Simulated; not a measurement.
Method: DFT PBE, scalar-relativistic, plane waves, PAW. Settings: cutoff 420 eV, Γ-centred meshes spaced at most about 0.3 Å⁻¹ (2π included), Gaussian smearing. No spin polarisation in the final relaxations.

All energies are static (0 K, no zero-point motion).

Two forms of SiGeO₄ were relaxed alike.

A.

```
CELL_PARAMETERS angstrom
5.44080 0.00000 0.00000
-2.72040 4.71187 0.00000
0.00000 0.00000 8.99932
ATOMIC_POSITIONS crystal
Si 0.66667 0.33333 0.94552
Si 0.33333 0.66667 0.05448
Ge 0.33333 0.66667 0.42622
Ge 0.66667 0.33333 0.57378
O 0.00000 0.50000 0.00000
O 0.50000 0.00000 0.50000
O 0.50000 0.50000 0.50000
O 0.50000 0.50000 0.00000
O 0.66667 0.33333 0.76576
O 0.33333 0.66667 0.23424
O 0.00000 0.50000 0.50000
O 0.50000 0.00000 0.00000
```

B.

```
CELL_PARAMETERS angstrom
3.06427 -3.10146 0.00000
3.06427 3.10146 0.00000
0.00000 0.00000 2.79845
ATOMIC_POSITIONS crystal
Si 0.50000 0.50000 0.50000
Ge 0.00000 0.00000 0.00000
O 0.68467 0.31533 0.00000
O 0.20276 0.20276 0.50000
O 0.31533 0.68467 0.00000
O 0.79724 0.79724 0.50000
```

Question: Which is lower in energy, and by how much?

Answer: A is lower, by 19 meV/atom. A has space group P-3m1 (No. 164), 19.2 Å³/atom and a gap of 3.61 eV on its mesh; B has Si and Ge ordered on rutile sites, space group Cmmm (No. 65), 8.9 Å³/atom and a gap of 2.72 eV. Counting O atoms around Ge and Si (those within 1.25 times the shortest such distance or 1.15 times the sum of covalent radii), A has Si 4, Ge 4 and B has Si 6, Ge 6. The lower one is the more open, so pressure narrows the difference. In A, around Si lie 4 O at 1.62–1.65 Å; Ge is surrounded by 4 O at 1.71–1.73 Å; O on a site of symmetry 2/m has 2 Si at 1.65 Å; 2 more sites not described. In B, Si is surrounded by 6 O at 1.81–1.82 Å; Ge has 6 O at 1.87–1.96 Å; O on a site of symmetry m2m has 2 Si at 1.81 Å and 1 Ge at 1.96 Å; 1 more site not described. Both come from invented guesses. A third cell relaxed alike, in C222_1, lies 90 meV/atom below the lower of the two.

Kohn–Sham gaps at this level usually fall short of measured ones. With atoms moved at random, Cmmm came back. Other cells relaxed within their symmetry can be saddle points.

Run times: 3 of the runs behind this (PBE cell relaxation; inputs of 6 to 12 atoms) took 43 s to 4.7 min of wall time each, on one thread of Intel Xeon at 2.7 GHz. Launch command: `dft run input.yaml --threads 1 --pin off --max-ram 2560MiB --backend cpu --events-out ev --progress --plain --runs-dir out`. The hosts were shared, and the program was a development build.
